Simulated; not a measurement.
Free-standing sheet of LaTeI, relaxed with PBE+D3(BJ):

```xyz
3
Lattice="4.4133 0.0000 0.0000 -2.2066 3.8220 0.0000 0.0000 0.0000 32.0000" Properties=species:S:1:pos:R:3 pbc="T T F"
La    0.0000    0.0000   16.1402
Te    0.0000    2.5480   17.9222
I     0.0000    2.5480   13.9376
```

All runs: unnamed code, plane waves and PAW. First level: PBE+D3(BJ), scalar-relativistic. Cutoff 420 eV; k points 9×9×1 on the computed 3-atom cell (Γ-centred); Gaussian smearing, width 0.02 eV; no spin polarisation. The sheet is isolated along c (Coulomb cut-off).

For this level, the band gap on the sampled k points is 1.95 eV, the least direct gap is 1.95 eV (nearly direct) and the ionisation potential from the Kohn-Sham band edge is 6.48 eV (top face), 5.79 eV (bottom face). The electron affinity from the Kohn-Sham band edge is 4.53 eV (top face), 3.84 eV (bottom face).

Problem. What does PBE+D3(BJ) with spin-orbit coupling give at the same atoms (9×9×1 mesh, 420 eV)?

Solution. Band gap on the sampled k points 1.77 eV; least direct gap 1.78 eV (nearly direct); ionisation potential from the Kohn-Sham band edge 6.30 eV (top face), 5.61 eV (bottom face); electron affinity from the Kohn-Sham band edge 4.53 eV (top face), 3.84 eV (bottom face).

Empty f levels come out too low without a Hubbard U and can form the conduction band's edge or flat bands above it. The sheet is a generated trial structure of the 1H type, which may not exist.

Spin-orbit coupling narrows the gap by 0.18 eV: against the vacuum the valence top moves by +0.18 eV and the conduction bottom by 0.00 eV.

Wall times with 3 atoms in the input: PBE+D3(BJ) single point, 64 s; PBE+D3(BJ) single point with spin-orbit coupling, 3.6 min. They ran on 2 threads of Arm Neoverse V1. Launch command: `dft run input.yaml --threads 2 --pin off --max-ram 5632MiB --backend cpu --events-out ev --progress --plain --runs-dir out`. Each time covers all that its run computed. The hosts were shared, and the program was a development build.
